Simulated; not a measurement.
All numbers below come from DFT PBE, scalar-relativistic, plane waves, PAW. Settings: cutoff 420 eV, Γ-centred meshes spaced at most about 0.3 Å⁻¹, and about 0.25 Å⁻¹ or finer for metals (2π included), Gaussian smearing. No spin polarisation.

Formation energies are uncorrected and refer to the elements' standard structures at the same level.

Temperature and zero-point effects are left out. Larger cells and other orderings weren't all tried, so the list isn't exhaustive. These runs have no spin–orbit coupling, which can matter for Sb. The reference form of As is held partly by dispersion forces, which this level lacks.

A search for La₂SbAs₃ gave 6 distinct relaxed structures. Coordination counts As atoms around La and Sb (those within 1.25 times the shortest such distance or 1.15 times the sum of covalent radii, 1.27 where that leaves under three; the shortest distance is added where it exceeds 1.18 times the sum of covalent radii). Cells relaxed within their symmetry can be saddle points.

Task: Which structure of La₂SbAs₃ came out lowest?

Result: The one with space group P-6m2 (No. 187), reached from: Ce2CuSi3 type (P-6m2). It has a = 4.709 Å, c = 8.207 Å, 26.3 Å³/atom, no gap on the mesh. Around La lie 9 As at 3.34–3.48 Å, 3 Sb at 3.48 Å and 1 La at 3.87 Å; around Sb lie 3 As at 2.72 Å and 6 La at 3.48 Å; As on its first site is surrounded by 3 As at 2.72 Å and 6 La at 3.34 Å; As on its second site is surrounded by 3 Sb at 2.72 Å and 6 La at 3.48 Å; 1 more site not described. Its energy over the elements is −0.78 eV/atom. A negative formation energy is needed for stability but isn't enough: competing phases decide. An observed structure of this formula, if there is one, may be missing.

```cif
data_structure
_symmetry_space_group_name_H-M 'P-6m2'
_symmetry_Int_Tables_number 187
_cell_length_a 4.7090
_cell_length_b 4.7090
_cell_length_c 8.2066
_cell_angle_alpha 90.000
_cell_angle_beta 90.000
_cell_angle_gamma 120.000
_cell_volume 157.60
loop_
_atom_site_label
_atom_site_type_symbol
_atom_site_symmetry_multiplicity
_atom_site_Wyckoff_symbol
_atom_site_fract_x
_atom_site_fract_y
_atom_site_fract_z
_atom_site_occupancy
La1 La 2 h 0.33333 0.66667 0.76437 1
Sb1 Sb 1 f 0.66667 0.33333 0.50000 1
As1 As 1 e 0.66667 0.33333 0.00000 1
As2 As 1 b 0.00000 0.00000 0.50000 1
As3 As 1 a 0.00000 0.00000 0.00000 1
```

Task: How much higher is the P4/mmm structure with 25.4 Å³/atom and coordination La 8, Sb 8 from 3.3 Å (reached from: Li3Tl2Cd type (P4/mmm))?

Result: 27 meV/atom. It has no gap on its mesh.

Task: How much higher is the P6/mmm structure with 26.7 Å³/atom and coordination La 6, Sb 12 from 4.0 Å (reached from: CeB2Ir3 type (P6/mmm))?

Result: 109 meV/atom. It has no gap on its mesh.

Some types were kept out of the candidates beforehand, so the set may lack a known form.
